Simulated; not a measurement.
# (110) slab of zincblende BAs, 15.2 Å thick as cut, bare faces

PAW, plane waves, no spin–orbit coupling unless named; atoms relaxed with PBEsol, the curve by HSE06. The curve holds the local part of the PAW potentials, so its shape inside matter depends on the files.

```
CELL_PARAMETERS angstrom
2.38394 -2.38394 0.00000
0.00000 0.00000 4.76788
-19.92012 -19.92012 0.00000
ATOMIC_POSITIONS crystal
B 0.00159 0.00910 0.70989
B 0.00115 0.00765 0.47010
B 0.00204 0.94685 0.24429
B 0.00164 0.00828 0.58983
B 0.00134 0.00751 0.35077
B 0.50165 0.50705 0.64918
B 0.50109 0.50854 0.41013
B 0.50156 0.44729 0.75570
B 0.50146 0.50751 0.52986
B 0.50201 0.50909 0.29016
As 0.00166 0.25774 0.64993
As 0.00105 0.25881 0.41038
As 0.00157 0.23886 0.77516
As 0.00146 0.25792 0.52994
As 0.00195 0.26389 0.29049
As 0.50165 0.75862 0.58960
As 0.50133 0.75814 0.35006
As 0.50161 0.76393 0.70943
As 0.50114 0.75809 0.47005
As 0.50211 0.73842 0.22483
```

Planar mean of the electrostatic potential energy along the normal, from the vacuum level:

```tsv
z (Å)	v (eV)
0.00	0.00
0.29	0.00
0.73	0.00
1.03	0.00
1.32	0.00
1.76	0.00
2.05	0.00
2.35	0.00
2.64	0.00
3.08	0.00
3.37	-0.01
3.67	-0.02
4.11	-0.06
4.40	-0.14
4.70	-0.31
5.14	-1.10
5.43	-2.60
5.72	-4.77
6.02	-5.62
6.46	-7.89
6.75	-10.53
7.04	-10.45
7.48	-8.57
7.78	-9.76
8.07	-10.58
8.51	-9.84
8.80	-8.32
9.10	-7.85
9.39	-9.04
9.83	-10.59
10.12	-10.28
10.42	-8.78
10.86	-7.98
11.15	-9.55
11.44	-10.56
11.88	-9.89
12.18	-8.36
12.47	-7.89
12.77	-9.16
13.21	-10.64
13.50	-10.22
13.79	-8.74
14.23	-8.05
14.53	-9.58
14.82	-10.58
15.26	-9.91
15.55	-8.35
15.85	-7.89
16.14	-9.15
16.58	-10.62
16.87	-10.20
17.17	-8.69
17.61	-8.03
17.90	-9.66
18.19	-10.59
18.63	-9.78
18.93	-8.28
19.22	-7.87
19.51	-9.08
19.95	-10.59
20.25	-10.32
20.54	-9.07
20.98	-9.42
21.28	-10.94
21.57	-9.37
22.01	-5.90
22.30	-5.35
22.60	-3.77
22.89	-1.67
23.33	-0.48
23.62	-0.21
23.92	-0.09
24.36	-0.02
24.65	-0.01
24.94	0.00
25.38	0.00
25.68	0.00
25.97	0.00
26.26	0.00
26.70	0.00
27.00	0.00
27.29	0.00
27.73	0.00
28.02	0.00
```

**Question.** How far below the vacuum level do the top filled and the lowest empty level lie, by each functional?

**Answer.** PBEsol: 5.08 and 4.87 eV (gap 0.21 eV, a 6×4×1 mesh); HSE06: 5.50 and 4.52 eV (gap 0.98 eV, a 4×3×1 mesh). Either level can be a surface state and not a band edge of the crystal.

Wall time of the runs: PBEsol single point (2 atoms), 0.8 s on 7 threads; PBEsol relaxation (20 atoms), 3.7 s on one NVIDIA GB200 GPU, with 8 threads; HSE06 single point (2 runs, 2 to 20 atoms), 9.4 s to 6 min each on 7 to 8 threads, plus one NVIDIA GB200 GPU for one of the runs. They ran on 7 to 8 threads of Arm Neoverse V2 (where recorded), plus one NVIDIA GB200 GPU for 2 of the runs. This isn't a like-for-like benchmark. Some hosts were shared, so the times are rough. The program was a development build.
